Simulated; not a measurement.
Two states of NiO

```
Ni O
1.0
     2.05934    2.05934    0.00000
    -2.05934    2.05934    0.00000
     0.00000    0.00000    4.11868
Ni O
2 2
Direct
  0.00000 0.00000 0.00000
  0.50000 0.50000 0.50000
  0.00000 0.00000 0.50000
  0.50000 0.50000 0.00000
```

Single point with r2SCAN, with U_eff = 6.07 eV on Ni d (all-electron-ortho-atomic projectors). Cutoff 500 eV, PAW datasets, 7×7×5 Γ-centred k mesh, fermi-dirac filling (width 0.1 eV).

State A: Ni1 up, Ni2 down (collinear spin). State B: Ni1 up, Ni2 up (collinear spin).

Problem. Compare the two self-consistent states.

Solution. State B is lower by 5.0 meV an atom at zero smearing.

```
state  free energy (meV/atom)  largest moment in a small sphere (μB)  net moment (μB/cell)  gap on mesh (eV)  pressure (GPa)  largest force (eV/Å)
    A                     5.0                                   1.77                  0.00              3.44            18.4                  0.00
    B                     0.0                                   1.76                  4.00              3.25            18.2                  0.00
```

Origin: a known structure type with other elements, at an estimated volume, so it need not be a known compound. Caveats: atoms or cell far from equilibrium; gaps of Fe, Co and Ni magnets come out low on these datasets; an odd or shifted mesh can miss the band edges, so this level's true gap may be smaller.

Cost: of two timed runs behind this (inputs of 4 atoms), the shorter took 30 s of wall time and the longer 36 s, on one thread of Intel Xeon 6975P-C (Granite Rapids). Launch command: `dft run input.yaml --threads 1 --pin off --max-ram 2560MiB --backend cpu --events-out ev --progress --plain --runs-dir out`. The hosts were shared, and the program was a development build.
